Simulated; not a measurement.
The calculation used DFT PBE, scalar-relativistic, plane waves, PAW. All cells share a 420 eV cutoff and Γ-centred k meshes spaced at most about 0.3 Å⁻¹ (2π included). No spin polarisation in the final relaxations.

All energies are static (0 K, no zero-point motion).

Compare these two cells of Mg5CdTe6, each relaxed at this level.

A.

Space group P-3m1 (No. 164). a = 4.257 Å, b = 4.257 Å, c = 20.742 Å, α = 90.00°, β = 90.00°, γ = 120.00°
| atom | site | symmetry | x | y | z |
| --- | --- | --- | --- | --- | --- |
| Mg | 2c | 3m. | 0.0000 | 0.0000 | 0.3345 |
| Mg | 2c | 3m. | 0.0000 | 0.0000 | 0.8311 |
| Mg | 1b | -3m. | 0.0000 | 0.0000 | 0.5000 |
| Cd | 1a | -3m. | 0.0000 | 0.0000 | 0.0000 |
| Te | 2d | 3m. | 0.3333 | 0.6667 | 0.9128 |
| Te | 2d | 3m. | 0.3333 | 0.6667 | 0.2519 |
| Te | 2d | 3m. | 0.3333 | 0.6667 | 0.5828 |

B.

Space group P-4m2 (No. 115). a = 4.620 Å, b = 4.620 Å, c = 19.547 Å, α = 90.00°, β = 90.00°, γ = 90.00°
```
atom  site  symmetry       x       y       z
  Mg    2e      2mm.  0.0000  0.0000  0.8314
  Mg    2f      2mm.  0.5000  0.5000  0.6657
  Mg    1d      -4m2  0.0000  0.0000  0.5000
  Cd    1b      -4m2  0.5000  0.5000  0.0000
  Te    2g      2mm.  0.5000  0.0000  0.5828
  Te    2g      2mm.  0.5000  0.0000  0.2514
  Te    2g      2mm.  0.0000  0.5000  0.0863
```

Question: Which form is favoured at zero pressure, and by what margin per atom?

Answer: B is lower, by 77 meV/atom. A has Mg and Cd ordered on nickel arsenide sites, space group P-3m1 (No. 164), 27.1 Å³/atom and a gap of 0.48 eV on its mesh; B has Mg and Cd ordered on zinc blende sites, space group P-4m2 (No. 115), 34.8 Å³/atom and a gap of 1.90 eV. Counting Te atoms around Cd and Mg (those within 1.25 times the shortest such distance or 1.15 times the sum of covalent radii), A has Mg 6, Cd 6 and B has Mg 4, Cd 4. The lower one is the more open, so pressure narrows the difference. In A, Mg on a site of symmetry 3m is surrounded by 6 Te at 3.00 Å and 2 Mg at 3.43–3.44 Å; Cd is surrounded by 6 Te at 3.05 Å and 2 Mg at 3.50 Å; around Te on its first site lie 3 Mg at 2.99 Å and 3 Cd at 3.05 Å; 4 more sites not described. In B, Mg on a site of symmetry 2mm has 4 Te at 2.82 Å; around Cd lie 4 Te at 2.86 Å; Te on its first site has 4 Mg at 2.82 Å; 4 more sites not described. Both come from invented guesses.

Spin–orbit coupling, which can matter for Te, is left out. Kohn–Sham gaps at this level usually fall short of measured ones. The missing spin–orbit coupling can work the other way here. Cells relaxed within their symmetry can be saddle points.

The zinc-blende-type arrangement B is favoured by 77 meV/atom despite its much larger volume, so denser packing alone does not decide the order. Fourfold coordination lets Mg and Cd form shorter, stronger individual bonds to Te (2.82 and 2.86 Å, against 3.00 and 3.05 Å in A), in keeping with the partly covalent, sp³-like bonding of these tellurides. In the nickel arsenide arrangement, the gain from six neighbours is probably offset by cation repulsion across shared octahedral faces, where metal atoms lie only about 3.5 Å apart. The smaller gap of A is consistent with broader bands in the denser network, including stronger overlap between cation s states. The preference for tetrahedral coordination agrees with the ambient-pressure behaviour of both MgTe and CdTe, and the volume difference fits the known tendency of MgTe to adopt the nickel arsenide structure under compression. The comparison does not establish B as the ground state, since wurtzite-type stacking, which MgTe itself adopts, keeps the same local coordination and could lie very close in energy.

Cost: of two of the runs behind this (PBE cell relaxation; inputs of 12 atoms), the shorter needed 4.6 min of wall time and the longer 8.9 min, on one thread of Intel Xeon at 2.5 GHz (Skylake/Cascade Lake). Launch command: `dft run input.yaml --threads 1 --pin off --max-ram 2560MiB --backend cpu --events-out ev --progress --plain --runs-dir out`. The hosts were shared, and the program was a development build.
